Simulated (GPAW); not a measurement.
Here is a GPAW 26.7.0 calculation.

The input run.py:

```python
import numpy as np
from ase import Atoms
from ase.dft.bandgap import bandgap
from ase.io import write
from ase.units import GPa
from gpaw import GPAW, PW

atoms = Atoms(['V', 'As'],
              cell=[[3.06811, 0.0, 0.0],
                    [0.0, 3.06811, 0.0],
                    [0.0, 0.0, 3.06811]],
              scaled_positions=[[0.0, 0.0, 0.0],
                                [0.5, 0.5, 0.5]],
              pbc=True)
atoms.set_initial_magnetic_moments([2.0, 0.0])

calc = GPAW(mode=PW(600),
            xc='MGGA_X_R2SCAN+MGGA_C_R2SCAN',
            kpts={'size': (7, 7, 7), 'gamma': True},
            occupations={'name': 'fermi-dirac', 'width': 0.05},
            setups={'V': ':d,8.0'},
            nbands=19,
            convergence={'density': 1e-05, 'energy': 1e-05},
            maxiter=150,
            txt='gpaw.txt')
atoms.calc = calc
energy = atoms.get_potential_energy()
forces = atoms.get_forces()
stress = atoms.get_stress()
calc.write('gs.gpw')
write('result.traj', atoms)
print(f'Energy: {energy:.6f} eV')
print('Forces (eV/A):')
print(forces.round(4))
print('Stress (GPa):', (stress / GPa).round(3))
print('Moments:', calc.get_magnetic_moments().round(3))
print('Fermi level:', round(calc.get_fermi_level(), 4), 'eV')
print(f'Gap: {bandgap(calc)[0]:.4f} eV, direct: {bandgap(calc, direct=True)[0]:.4f} eV')

dense = calc.fixed_density(kpts={'size': (10, 10, 10), 'gamma': True}, update_fermi_level=True,
                           nbands=28, convergence={'bands': 'CBM+6.0', 'eigenstates': 1e-6}, txt='dos.txt')
ef = dense.get_fermi_level()
dos = dense.dos(shift_fermi_level=False)
energies = np.linspace(ef - 14, ef + 6, 401)
spins = [0, 1]
columns = [energies] + [dos.raw_dos(energies, spin=s, width=0.1) for s in spins]
for symbol, l in [('As', 0), ('As', 1), ('As', 2), ('V', 0), ('V', 1), ('V', 2)]:
    for s in spins:
        columns.append(sum(dos.raw_pdos(energies, a=a.index, l=l, spin=s, width=0.1)
                           for a in atoms if a.symbol == symbol))
np.savetxt('dos.dat', np.array(columns).T, fmt='%.4f')
print('Fermi level on the dense mesh:', round(ef, 4), 'eV')
```

Potentials or basis: GPAW PAW data sets (gpaw-data 1.2.1), pw.

Launch:

```console
$ OMP_NUM_THREADS=1 python run.py
```

Question: Predict the net moment.

Answer: 2.49 μB per cell.

Question: Estimate the site moments.

Answer: V +2.68; As -0.27 μB.

States per cell in windows of 1 eV (zero at the Fermi level; states under -8 eV left out):
| from (eV) | up | down |
| --- | --- | --- |
| -8.0 | 1.02 | 0.20 |
| -7.0 | 1.22 | 0.33 |
| -6.0 | 0.92 | 0.53 |
| -5.0 | 0.24 | 0.34 |
| -4.0 | 0.36 | 0.32 |
| -3.0 | 0.39 | 0.19 |
| -2.0 | 0.30 | 0.42 |
| -1.0 | 0.50 | 0.35 |
| 0.0 | 0.58 | 0.35 |
| 1.0 | 0.39 | 0.29 |
| 2.0 | 0.67 | 0.69 |
| 3.0 | 0.38 | 0.39 |
| 4.0 | 0.57 | 0.55 |
| 5.0 | 0.52 | 0.45 |

Caveat: the pressure on the cell as given is tens of GPa; the PAW data sets were made with another functional, which shifts forces and pressure a little; the U is typed as a test and isn't derived for this compound. The state reached can hang on the start; a lower one may exist.

Cost: the GPAW run behind this (2 atoms in its input) needed 3 min (wall time) on one thread of Arm Neoverse V1. The host was shared, so the time is rough.
